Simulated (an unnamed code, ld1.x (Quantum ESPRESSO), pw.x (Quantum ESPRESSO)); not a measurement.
aluminium (Al): does the TM potential hold in the solid?

| Item | Value |
| --- | --- |
| Element | Al (Z = 13) |
| Generator | ld1.x (Quantum ESPRESSO) 7.5 |
| Type | norm-conserving Troullier–Martins (Kleinman–Bylander form) |
| Functional | PBE |
| Relativity | scalar-relativistic |
| Frozen core | [Ne] |
| Valence charge | 3 |
| Reference configuration | 3s2 3p1 |
| Partial waves | 3s (bound): rc 1.85 bohr; 3p (bound): rc 1.80 bohr; 3d channel at 0.45 Ry: rc 1.55 bohr |
| Local potential | all-electron potential smoothed inside 1.35 bohr (lloc = -1) |
| Core correction | a·sin(br)/r model core, default radius (core density twice the valence density) |

Atomic tests: cutoffs needed: 10 Ry and 30 Ry (the cutoffs (Ry, on a coarse ladder) from which the occupation-weighted sum of valence levels, in a spherical-Bessel basis at the reference potential, stays within 10 and 1 mRy of its value at 400 Ry); ghost test: no extra level below or beside the all-electron valence levels (s, p, d, f tested) (spherical-Bessel basis up to 400 Ry, 20 bohr box); largest excitation error: +35 meV (all-electron minus pseudo) for 3s1 3p0, out of 7 test configurations.

Crystal test: bcc Al in pw.x 7.5, no spin, 14³ k-points, Fermi–Dirac smearing 0.01 Ry, cutoffs 50/200 Ry. The reference is all-electron LAPW (unnamed code) with the same functional, mesh and smearing; V0 and B0 come from Birch–Murnaghan fits to the pressures at five volumes. Errors are pseudo minus all-electron; Δ is the rms difference of the E(V) curves that follow from these fits, minima aligned, over ±6 % about the mean V0. Mesh and smearing are coarse, so the numbers serve the comparison and aren't converged zero-temperature values; the lattice is a test structure that the element need not adopt.

All-electron: a0 = 3.237 Å (V0 = 16.96 Å³/atom), B0 = 68.4 GPa.

**Question.** How far does the potential miss the all-electron equation of state?

**Answer.** mean pressure error (GPa): -0.86; a0 (Å): 3.224; a0 error (%): -0.42; B0 error (%): +1.4; Δ (meV/atom): 3.2.

```json
{"V (Å³/atom)": "16.098", "P all-electron (GPa)": "4.02", "P pseudo (GPa)": "3.01"}
{"V (Å³/atom)": "16.521", "P all-electron (GPa)": "1.91", "P pseudo (GPa)": "0.98"}
{"V (Å³/atom)": "16.945", "P all-electron (GPa)": "0.07", "P pseudo (GPa)": "-0.79"}
{"V (Å³/atom)": "17.369", "P all-electron (GPa)": "-1.53", "P pseudo (GPa)": "-2.32"}
{"V (Å³/atom)": "17.792", "P all-electron (GPa)": "-2.94", "P pseudo (GPa)": "-3.67"}
```

**Question.** At the middle volume, how do free energy and pressure move when the wave cutoff is lowered (ecutrho kept at four times it)?

**Answer.**

```json
{"cutoff (Ry)": "22", "shift of F (meV/atom)": "+52.2", "shift of P (GPa)": "-0.59"}
{"cutoff (Ry)": "30", "shift of F (meV/atom)": "+13.7", "shift of P (GPa)": "-0.14"}
{"cutoff (Ry)": "40", "shift of F (meV/atom)": "+2.1", "shift of P (GPa)": "+0.17"}
```

The run at the middle volume (104 k-points, 6 iterations) took about 6.2 s on one core of a shared host (Neoverse-V1, 32 threads, 247 GiB, load 18).
